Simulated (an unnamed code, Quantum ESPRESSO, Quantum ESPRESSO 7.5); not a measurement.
## C6 chain between two Bi chains: ballistic transmission

Wanted: the transmission near the Fermi level and the conductance of this junction: C6 chain between two Bi chains.

Program: Quantum ESPRESSO 7.5. Level of theory: plane-wave DFT, LDA, PseudoDojo norm-conserving pseudopotentials (cross-check by the unnamed code with PAW datasets). Results are calculated unless marked as measured.

## Step 1: Starting point

The cell holds 14 atoms: 8 Bi and 6 C. Its edges and angles: a = 7.500 Å, b = 7.500 Å, c = 30.755 Å, α = 90.0°, β = 90.0°, γ = 90.0°. Regions: left lead, 4 atoms (4 Bi); channel, 6 atoms (6 C); right lead, 4 atoms (4 Bi). Vacuum lies along a and b. The structure is stacked along c, and the current runs across the ab planes.

## Step 2: Ground state

One periodic cell holds a stretch of lead, the junction and more lead; the atoms stay as built.

File scf.in:

```
&control
  prefix = 'scf'
  outdir = './out'
  pseudo_dir = './pseudo'
  calculation = 'scf'
  tprnfor = .true.
/
&system
  ibrav = 0
  nat = 14
  ntyp = 2
  ecutwfc = 74
  ecutrho = 296
  occupations = 'smearing'
  smearing = 'mv'
  degauss = 0.01
/
&electrons
  conv_thr = 1e-07
  mixing_beta = 0.25
  electron_maxstep = 120
  mixing_mode = 'local-TF'
/
ATOMIC_SPECIES
  Bi  208.9804  Bi.dojo-sr-lda-0.4.1-standard.upf
  C   12.0110  C.dojo-sr-lda-0.4.1-standard.upf
CELL_PARAMETERS angstrom
  7.50000000000000 0.00000000000000 0.00000000000000
  0.00000000000000 7.50000000000000 0.00000000000000
  0.00000000000000 0.00000000000000 30.75460000000000
ATOMIC_POSITIONS crystal
  Bi  0.500000000000 0.500000000000 0.000000000000
  Bi  0.500000000000 0.500000000000 0.094294837195
  Bi  0.500000000000 0.500000000000 0.188589674390
  Bi  0.500000000000 0.500000000000 0.282884511585
  C   0.500000000000 0.500000000000 0.349290837793
  C   0.500000000000 0.500000000000 0.389284854949
  C   0.500000000000 0.500000000000 0.432855572825
  C   0.500000000000 0.500000000000 0.472849589980
  C   0.500000000000 0.500000000000 0.516420307856
  C   0.500000000000 0.500000000000 0.556414325012
  Bi  0.500000000000 0.500000000000 0.622820651220
  Bi  0.500000000000 0.500000000000 0.717115488415
  Bi  0.500000000000 0.500000000000 0.811410325610
  Bi  0.500000000000 0.500000000000 0.905705162805
K_POINTS automatic
  1 1 3 0 0 0
```

On the command line:

```bash
> OMP_NUM_THREADS=1 mpirun -n 4 pw.x -nk 1 -in scf.in > scf.out
```

The log of the run:

```text
Program PWSCF v.7.5 starts
[citation notice left out]

     Parallel version (MPI & OpenMP), running on       4 processor cores
     Number of MPI processes:                 4
     Threads/MPI process:                     1

     MPI processes distributed on     1 nodes
[...]
Current dimensions of program PWSCF are:
     Max number of different atomic species (ntypx) = 10
     Max number of k-points (npk) =  40000
     Max angular momentum in pseudopotentials (lmaxx) =  4
     Message from routine setup:
     using ibrav=0 with symmetry is DISCOURAGED, use correct ibrav instead

     R & G space division:  proc/nbgrp/npool/nimage =       4
     Subspace diagonalization in iterative solution of the eigenvalue problem:
     a serial algorithm will be used

     Parallelization info
     --------------------
     sticks:   dense  smooth     PW     G-vecs:    dense   smooth      PW
     Min        1177    1177    300               250919   250919   31790
     Max        1178    1178    301               250946   250946   31803
     Sum        4709    4709   1201              1003707  1003707  127183

     Using Slab Decomposition

     bravais-lattice index     =            0
     lattice parameter (alat)  =      14.1729  a.u.
     unit-cell volume          =   11674.2560 (a.u.)^3
     number of atoms/cell      =           14
     number of atomic types    =            2
     number of electrons       =       144.00
     number of Kohn-Sham states=           86
     kinetic-energy cutoff     =      74.0000  Ry
     charge density cutoff     =     296.0000  Ry
     scf convergence threshold =      1.0E-07
     mixing beta               =       0.2500
     number of iterations used =            8  local-TF  mixing
     Exchange-correlation= SLA  PW   NOGX NOGC
                           (   1   4   0   0   0   0   0)

     celldm(1)=  14.172946  celldm(2)=   0.000000  celldm(3)=   0.000000
     celldm(4)=   0.000000  celldm(5)=   0.000000  celldm(6)=   0.000000

     crystal axes: (cart. coord. in units of alat)
               a(1) = (   1.000000   0.000000   0.000000 )
               a(2) = (   0.000000   1.000000   0.000000 )
               a(3) = (   0.000000   0.000000   4.100613 )

     reciprocal axes: (cart. coord. in units 2 pi/alat)
               b(1) = (  1.000000  0.000000  0.000000 )
               b(2) = (  0.000000  1.000000  0.000000 )
               b(3) = (  0.000000  0.000000  0.243866 )

     PseudoPot. # 1 for Bi read from file:
     ./pseudo/Bi.dojo-sr-lda-0.4.1-standard.upf
     Pseudo is Norm-conserving + core correction, Zval = 15.0
     Generated using ONCVPSP code by D. R. Hamann
     Using radial grid of 1454 points,  6 beta functions with:
                l(1) =   0
                l(2) =   0
                l(3) =   1
                l(4) =   1
                l(5) =   2
                l(6) =   2

     PseudoPot. # 2 for C  read from file:
     ./pseudo/C.dojo-sr-lda-0.4.1-standard.upf
     Pseudo is Norm-conserving + core correction, Zval =  4.0
     Generated using ONCVPSP code by D. R. Hamann
     Using radial grid of 1234 points,  4 beta functions with:
                l(1) =   0
                l(2) =   0
                l(3) =   1
                l(4) =   1

     atomic species   valence    mass     pseudopotential
     Bi               15.00   208.98040     Bi( 1.00)
     C                 4.00    12.01100     C ( 1.00)

      8 Sym. Ops. (no inversion) found

   Cartesian axes

     site n.     atom                  positions (alat units)
         1        Bi     tau(   1) = (   0.5000000   0.5000000   0.0000000  )
         2        Bi     tau(   2) = (   0.5000000   0.5000000   0.3866667  )
         3        Bi     tau(   3) = (   0.5000000   0.5000000   0.7733333  )
         4        Bi     tau(   4) = (   0.5000000   0.5000000   1.1600000  )
         5        C      tau(   5) = (   0.5000000   0.5000000   1.4323067  )
         6        C      tau(   6) = (   0.5000000   0.5000000   1.5963067  )
         7        C      tau(   7) = (   0.5000000   0.5000000   1.7749733  )
         8        C      tau(   8) = (   0.5000000   0.5000000   1.9389733  )
         9        C      tau(   9) = (   0.5000000   0.5000000   2.1176400  )
        10        C      tau(  10) = (   0.5000000   0.5000000   2.2816400  )
        11        Bi     tau(  11) = (   0.5000000   0.5000000   2.5539467  )
        12        Bi     tau(  12) = (   0.5000000   0.5000000   2.9406133  )
        13        Bi     tau(  13) = (   0.5000000   0.5000000   3.3272800  )
        14        Bi     tau(  14) = (   0.5000000   0.5000000   3.7139467  )

     number of k points=     2  Marzari-Vanderbilt smearing, width (Ry)=  0.0100
                       cart. coord. in units 2pi/alat
        k(    1) = (   0.0000000   0.0000000   0.0000000), wk =   0.6666667
        k(    2) = (   0.0000000   0.0000000   0.0812887), wk =   1.3333333

     Dense  grid:  1003707 G-vectors     FFT dimensions: (  80,  80, 320)

     Estimated max dynamical RAM per process >     531.61 MB

     Estimated total dynamical RAM >       2.08 GB

     Initial potential from superposition of free atoms

     starting charge     143.9943, renormalised to     144.0000

     negative rho (up, down):  9.110E-07 0.000E+00
     Starting wfcs are   96 randomized atomic wfcs

     total cpu time spent up to now is        3.9 secs

     per-process dynamical memory:   316.6 Mb

     Self-consistent Calculation

     iteration #  1     ecut=    74.00 Ry     beta= 0.25
     Davidson diagonalization with overlap
     ethr =  1.00E-02,  avg # of iterations =  3.0

     total cpu time spent up to now is       14.5 secs

     total energy              =   -1381.89322563 Ry
     estimated scf accuracy    <       8.85999832 Ry

     iteration #  2     ecut=    74.00 Ry     beta= 0.25
[...]
negative rho (up, down):  5.553E-05 0.000E+00

[...]
total energy              =   -1381.03839795 Ry
     estimated scf accuracy    <       4.85393423 Ry

     iteration #  3     ecut=    74.00 Ry     beta= 0.25
[...]
total energy              =   -1381.46594681 Ry
     estimated scf accuracy    <       0.10255060 Ry

     iteration #  4     ecut=    74.00 Ry     beta= 0.25
[...]
c_bands:  1 eigenvalues not converged
[...]
total energy              =   -1381.45706154 Ry
     estimated scf accuracy    <       0.05065020 Ry

     iteration #  5     ecut=    74.00 Ry     beta= 0.25
[...]
total energy              =   -1381.46158772 Ry
     estimated scf accuracy    <       0.01152587 Ry

     iteration #  6     ecut=    74.00 Ry     beta= 0.25
[...]
negative rho (up, down):  6.980E-04 0.000E+00

[...]
total energy              =   -1381.46139560 Ry
     estimated scf accuracy    <       0.00603867 Ry

     iteration #  7     ecut=    74.00 Ry     beta= 0.25
[...]
negative rho (up, down):  7.976E-04 0.000E+00

[...]
total energy              =   -1381.46120473 Ry
     estimated scf accuracy    <       0.00394044 Ry

     iteration #  8     ecut=    74.00 Ry     beta= 0.25
[...]
negative rho (up, down):  2.984E-03 0.000E+00

[...]
total energy              =   -1381.46152186 Ry
     estimated scf accuracy    <       0.00169055 Ry

     iteration #  9     ecut=    74.00 Ry     beta= 0.25
[...]
negative rho (up, down):  3.689E-03 0.000E+00

[...]
total energy              =   -1381.46171142 Ry
     estimated scf accuracy    <       0.00042428 Ry

     iteration # 10     ecut=    74.00 Ry     beta= 0.25
[...]
negative rho (up, down):  1.539E-03 0.000E+00

[...]
total energy              =   -1381.46171297 Ry
     estimated scf accuracy    <       0.00011806 Ry

     iteration # 11     ecut=    74.00 Ry     beta= 0.25
[...]
negative rho (up, down):  9.082E-04 0.000E+00

[...]
total energy              =   -1381.46175452 Ry
     estimated scf accuracy    <       0.00006239 Ry

     iteration # 12     ecut=    74.00 Ry     beta= 0.25
[...]
negative rho (up, down):  2.179E-04 0.000E+00

[...]
total energy              =   -1381.46172682 Ry
     estimated scf accuracy    <       0.00004229 Ry

     iteration # 13     ecut=    74.00 Ry     beta= 0.25
[...]
negative rho (up, down):  3.264E-05 0.000E+00

[...]
total energy              =   -1381.46173716 Ry
     estimated scf accuracy    <       0.00007883 Ry

     iteration # 14     ecut=    74.00 Ry     beta= 0.25
[...]
total energy              =   -1381.46174009 Ry
     estimated scf accuracy    <       0.00001044 Ry

     iteration # 15     ecut=    74.00 Ry     beta= 0.25
[...]
total energy              =   -1381.46174228 Ry
     estimated scf accuracy    <       0.00000036 Ry

     iteration # 16     ecut=    74.00 Ry     beta= 0.25
[...]
total energy              =   -1381.46174258 Ry
     estimated scf accuracy    <       0.00000013 Ry

     iteration # 17     ecut=    74.00 Ry     beta= 0.25
[...]
End of self-consistent calculation

          k = 0.0000 0.0000 0.0000 (125647 PWs)   bands (ev):

   -25.3216 -25.3026 -25.1937 -25.0049 -24.9747 -24.9747 -24.9727 -24.9727
   -24.9187 -24.9072 -24.9072 -24.8114 -24.8114 -24.8110 -24.8110 -24.8067
   -24.8067 -24.8064 -24.7953 -24.7953 -24.7826 -24.7826 -24.7823 -24.7823
   -24.7767 -24.7767 -24.7501 -24.7497 -24.7350 -24.7346 -24.6491 -24.6490
   -24.6487 -24.6486 -24.6447 -24.6447 -24.6263 -24.6263 -24.5905 -24.5031
   -17.8455 -16.9669 -15.9144 -14.2899 -13.9954 -13.7253 -13.6757 -13.0478
   -13.0086 -12.2661 -11.9598 -11.4967 -10.9292  -7.1216  -7.0856  -7.0856
    -7.0409  -5.8731  -5.8731  -5.1427  -4.2925  -4.2925  -3.6460  -3.6234
    -3.6234  -3.4787  -3.4787  -3.0248  -3.0248  -2.7818  -2.7818  -2.0188
    -2.0188  -1.9707  -1.8574  -1.8574  -1.0408  -1.0408  -0.7663  -0.7663
    -0.0891   0.3481   0.3481   0.9445   1.1038   1.3271

          k = 0.0000 0.0000 0.0813 (125619 PWs)   bands (ev):

   -25.3216 -25.3026 -25.1937 -25.0049 -24.9747 -24.9747 -24.9727 -24.9727
   -24.9187 -24.9072 -24.9072 -24.8114 -24.8114 -24.8110 -24.8110 -24.8067
   -24.8067 -24.8064 -24.7953 -24.7953 -24.7826 -24.7826 -24.7823 -24.7823
   -24.7767 -24.7767 -24.7501 -24.7497 -24.7350 -24.7346 -24.6491 -24.6490
   -24.6487 -24.6486 -24.6447 -24.6447 -24.6263 -24.6263 -24.5905 -24.5031
   -17.8455 -16.9669 -15.9144 -14.2915 -13.9580 -13.8554 -13.5053 -13.2789
   -12.7794 -12.4169 -11.8261 -11.5624 -10.9202  -7.1336  -7.0856  -7.0856
    -7.0282  -5.8731  -5.8731  -5.1444  -4.2922  -4.2922  -3.6494  -3.6494
    -3.6441  -3.4057  -3.4057  -3.1534  -3.1534  -2.6114  -2.6114  -2.2608
    -2.2608  -1.9728  -1.6106  -1.6106  -1.2139  -1.2139  -0.6781  -0.6781
    -0.0866   0.3377   0.3377   0.9454   1.0994   1.3409

     the Fermi energy is    -2.1974 ev

!    total energy              =   -1381.46174266 Ry
     estimated scf accuracy    <       0.00000003 Ry
     smearing contrib. (-TS)   =      -0.00256751 Ry
     internal energy E=F+TS    =   -1381.45917515 Ry

     The total energy is F=E-TS. E is the sum of the following terms:
     one-electron contribution =   -1589.80002639 Ry
     hartree contribution      =     815.58797057 Ry
     xc contribution           =    -366.21788764 Ry
     ewald contribution        =    -241.02923169 Ry

     convergence has been achieved in  17 iterations

     Forces acting on atoms (cartesian axes, Ry/au):

     atom    1 type  1   force =     0.00000000    0.00000000    0.02649755
     atom    2 type  1   force =     0.00000000    0.00000000   -0.01214064
     atom    3 type  1   force =     0.00000000    0.00000000   -0.01902725
     atom    4 type  1   force =     0.00000000    0.00000000   -0.04205079
     atom    5 type  2   force =     0.00000000    0.00000000   -0.03298825
     atom    6 type  2   force =     0.00000000    0.00000000    0.11523869
     atom    7 type  2   force =     0.00000000    0.00000000   -0.10042871
     atom    8 type  2   force =     0.00000000    0.00000000    0.10042916
     atom    9 type  2   force =     0.00000000    0.00000000   -0.11523976
     atom   10 type  2   force =     0.00000000    0.00000000    0.03298738
     atom   11 type  1   force =     0.00000000    0.00000000    0.04205050
     atom   12 type  1   force =     0.00000000    0.00000000    0.01902791
     atom   13 type  1   force =     0.00000000    0.00000000    0.01213972
     atom   14 type  1   force =     0.00000000    0.00000000   -0.02649553

     Total force =     0.234239     Total SCF correction =     0.000198

[...]
=------------------------------------------------------------------------------=
   JOB DONE.
=------------------------------------------------------------------------------=
```

It took 3 min on 4 MPI ranks of Arm Neoverse V2, shared host; peak memory 2.5 GiB.

This step gave:

- free energy: -18795.7445 eV
- Fermi energy: -2.197 eV

The program's own clock; routines nest. Time by routine:

```
     routine  wall time (s)  calls
       PWSCF          181.5      1
   electrons          175.5      1
     c_bands          135.4     17
     cegterg          132.4     34
       h_psi          91.97    197
        fftw          69.14  16760
    vloc_psi           63.3    197
     mix_rho          24.18     17
    sum_band          15.23     17
      calbec           15.1    205
  add_vuspsi          13.83    197
h_psi:calbec          13.78    197
        ffts          13.61   1793
    init_run           3.86      1
```

The run needed 17 iterations to bring the estimated error under 1e-07 Ry; the largest force on any atom, held or free, is 2.96 eV/Å.

(Part 1 of 4 ends here.)

[Logs are printed without paths, hosts, clocks, repeated set-up lines and the standing remarks that a program may print on its own settings, such as how far it seeks lower states.]

[Hosts, paths, dates, database ids (printed as entryN), source tags and the programs' standing remarks are cut or masked in the printed files.]

[Maps of the electrostatic potential energy from the unnamed code leave out the sawtooth potential of an applied field or a dipole correction, so their vacuum need not be flat; planar profiles and work functions include it.]
